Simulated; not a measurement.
# Formation energy of antiNiAs-structured BaO

The computed numbers are results of PBE, scalar-relativistic (no spin polarisation) in a plane-wave PAW code at 420 eV, 10×10×6 k-mesh, Gaussian smearing of 0.05 eV. The datasets are the program's generated set soft_2.

This is a trial structure: the heavier alkaline earths' oxides and chalcogenides take the rock-salt structure.

Symmetry: P6_3/mmc, No. 194, hexagonal system. The conventional cell has a = 3.813 Å, b = 3.813 Å, c = 6.642 Å, α = 90.00°, β = 90.00°, γ = 120.00°. Ba (site symmetry -6m2) is surrounded by 6 O at 2.76 Å. Around O (site symmetry -3m) lie 6 Ba at 2.76 Å. (Neighbours are counted to 15 % beyond the shortest distance.)

The elements were computed in their standard states (gases as isolated molecules) with the same datasets, cutoff and functional. Total energies depend on the potentials used, so only differences within one code and one set of settings carry meaning.

Energy of the relaxed cell (4 atoms, smearing extrapolated to zero): -13039.003 eV. Elements, in eV/atom: Ba -5949.540, O -564.968.

Task: What is the formation energy?

Result: [-13039.003 − (2 × -5949.540 + 2 × -564.968)] / 4 = -2.50 eV/atom, or -241 kJ per mole of atoms.

The value is for 0 K, without zero-point energy and without any correction for the binding of gas molecules. Uncorrected semilocal values for oxides, chalcogenides and halides often miss by tenths of an eV an atom. A negative value shows stability against the elements alone, not against other compounds or structures.

Bader charges against formal ones: Ba +1.42 (+2), O −1.42 (−2). The cations give up 71 % of the formal charge; Bader charges stay under formal ones because the anions' density reaches into the cations' basins.

Formal charges Ba²⁺, O²⁻ balance and leave closed shells on every ion, so a band insulator is expected, and the gap is 2.52 eV.

Semilocal functionals underestimate band gaps, commonly by a third or more. Scalar-relativistic only: spin–orbit splittings of the heavy atoms' levels are missing.

Timing: the PBE single point behind this (4 atoms in its input) took 25 s on 2 threads of Arm Neoverse V1, with a peak memory of 0.46 GiB. Launch command: `dft run input.yaml --threads 2 --pin off --max-ram 2662MiB --backend cpu --events-out ev --progress --plain --runs-dir out`. The host was shared, and the program was a development build.
